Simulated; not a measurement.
Al3BP4: which arrangement of Al and B?

The calculation used DFT PBE, scalar-relativistic, plane waves, PAW. Settings: cutoff 420 eV, Γ-centred meshes spaced at most about 0.3 Å⁻¹ (2π included), Gaussian smearing. No spin polarisation.

Temperature and zero-point effects are left out. Each row is a relaxed arrangement of Al and B on shared sites of the zinc blende type. The column n gives the unlike atoms among the 12 nearest shared sites, averaged over those sites; energies count from the lowest row.

```csv
row,space group,source,atoms,n (of 12),V (Å³/atom),gap on mesh (eV),ΔE (meV/atom)
1,P-4m2 (No. 115),invented,8,4.00,18.44,0.97,70
2,Pmm2 (No. 25),invented,8,5.00,18.37,1.00,?
3,I-42m (No. 121),invented,8,6.00,18.27,1.14,0
4,P-43m (No. 215),invented,8,6.00,18.36,1.04,47
```

The cell of row 2:

```
CELL_PARAMETERS angstrom
3.68780 0.00000 0.00000
0.00000 7.47221 0.00000
0.00000 0.00000 5.33192
ATOMIC_POSITIONS crystal
Al 0.00000 0.73059 0.00183
Al 0.00000 0.26941 0.00183
Al 0.50000 0.00000 0.49797
B 0.50000 0.50000 0.51031
P 0.50000 0.72023 0.72734
P 0.00000 0.50000 0.30637
P 0.50000 0.27977 0.72734
P 0.00000 0.00000 0.22701
```

**Question.** Estimate the missing energy, and say where the row ranks.

**Answer.** 33 meV/atom, above row 3 and below row 4. The count n alone doesn't order these rows. Rows 3 and 4 share n and still differ by 47 meV/atom, so farther pairs, strain or a change of electronic state count too. Row 2: Al on a site of symmetry m has 4 P at 2.34–2.37 Å; Al on a site of symmetry mm2 has 4 P at 2.34–2.42 Å; B is surrounded by 2 P at 2.01 Å and 2 P at 2.14 Å; P on a site of symmetry m is surrounded by 1 B at 2.01 Å and 3 Al at 2.36–2.42 Å; 2 more sites not described.

Kohn–Sham gaps at this level usually fall short of measured ones. Only small cells were tried; in real samples the shared sites are often disordered. Some candidate types were left out of the draw beforehand, so a known form may be missing.

Cost: 4 of the runs behind this (PBE cell relaxation; inputs of 8 atoms) needed 30 to 87 s of wall time each, on one thread of Intel Xeon at 2.7 GHz. Launch command: `dft run input.yaml --threads 1 --pin off --max-ram 2560MiB --backend cpu --events-out ev --progress --plain --runs-dir out`. The hosts were shared, and the program was a development build.
